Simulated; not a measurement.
Theory: DFT PBE, scalar-relativistic, plane waves, PAW. All cells share a 420 eV cutoff and Γ-centred k meshes spaced at most about 0.3 Å⁻¹ (about 0.25 or finer for metals, 2π included). No spin polarisation in the final relaxations.

All energies are static (0 K, no zero-point motion). All come from trial cells, and lower structures may exist.

Question: These unrelaxed guesses for Ta₂Al₃ are each relaxed within their symmetry. Order them by the energy at which they end, lowest first.
A.

```
Ta Al
1.0
     3.75326    0.00000    0.00000
    -1.87663    3.25042    0.00000
     0.00000    0.00000    5.84924
Ta Al
2 3
Cartesian
  0.0000 2.1669 1.4623
  1.8766 1.0835 4.3869
  0.4692 0.8126 0.0000
  2.8149 0.0000 0.0000
  -1.4075 2.4378 0.0000
```

B.

```
Ta Al
1.0
     4.09106    0.00000    0.00000
    -2.04553    3.54296    0.00000
     0.00000    0.00000    4.96211
Ta Al
2 3
Direct
  0.66667 0.33333 0.85756
  0.33333 0.66667 0.14244
  0.66667 0.33333 0.36004
  0.33333 0.66667 0.63996
  0.00000 0.00000 0.00000
```

C.

```
Ta Al
1.0
     4.36251    0.00000    0.00000
    -2.18126    3.77805    0.00000
     0.00000    0.00000    5.48227
Ta Al
2 3
Direct
  0.00000 0.00000 0.43198
  0.00000 0.00000 0.81360
  0.50000 0.00000 0.66387
  0.00000 0.50000 0.66387
  0.50000 0.50000 0.66387
```

Answer: B (ends in P-3m1, 0 meV/atom), A (ends in P-62m, 202 meV/atom), C (ends in P6/mmm, 0.74 eV/atom). Even the lowest end lies +0.11 eV/atom against the elements.

Spin–orbit coupling, which can matter for Ta, is left out. Cells relaxed within their symmetry can be saddle points. Some structure types and database cells were kept out of the candidates from the start, so a known form may be missing.

Timing: 3 of the runs behind this (PBE cell relaxation; inputs of 5 atoms) needed 71 to 87 s of wall time each, on one thread of Arm Neoverse V1. Launch command: `dft run input.yaml --threads 1 --pin off --max-ram 2560MiB --backend cpu --events-out ev --progress --plain --runs-dir out`. The hosts were shared, and the program was a development build.
